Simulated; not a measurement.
**What DFT gives for LaBi$_{2}$BrO$_{4}$**

```
La Bi O Br
1.0
     3.89764    0.00000    0.00000
     0.00000    3.89764    0.00000
     0.00000    0.00000    9.25498
La Bi O Br
1 2 4 1
Direct
  0.00000 0.00000 0.00000
  0.50000 0.50000 0.72930
  0.50000 0.50000 0.27070
  0.50000 0.00000 0.85400
  0.00000 0.50000 0.85400
  0.50000 0.00000 0.14600
  0.00000 0.50000 0.14600
  0.00000 0.00000 0.50000
```

Method: PBE, no spin polarisation; PAW, plane waves to 420 eV, 7×7×3 Γ-centred mesh, fermi-dirac occupations (width 0.0453 eV), atoms fixed.

**Question.** Which orbitals make up the band edges?

**Answer.** Within 0.7 eV of the edges, the states project mainly on O p (79 %) below the gap and on Bi p (71 %) above it.

**Question.** Is the cell too large or too small?

**Answer.** The pressure is 10.7 GPa (compression positive), so with the atoms held at these fractions the cell would first expand; the forces are large, so a full relaxation may end otherwise.

**Question.** Metal or insulator? Give the gap.

**Answer.** The gap is 1.34 eV, indirect (the least direct gap found is 1.63 eV). A semilocal functional usually gives too small a gap.

**Question.** Is it stable against the elements?

**Answer.** -1.84 eV an atom against the elements' usual phases (free molecules for gases, crystals otherwise, with no correction for O₂ or N₂), so it is bound against them; other compounds may still compete. Relaxing would lower it.

**Question.** How is the charge shared?

**Answer.** Bader charges in e: La +2.11, Bi +1.74, Br -0.69, O -1.23. In the mean La gives up most and O takes most.

Origin: a known structure type with other elements, at an estimated volume, so it need not be a known compound. Caveats: no spin-orbit coupling, which can shift this gap by tenths of an eV; atoms or cell far from equilibrium; f levels without a U or exact exchange are poorly placed.

Timing: the run behind this (8 atoms in its input) needed 66 s of wall time on one thread (processor not recorded). The program was a development build.
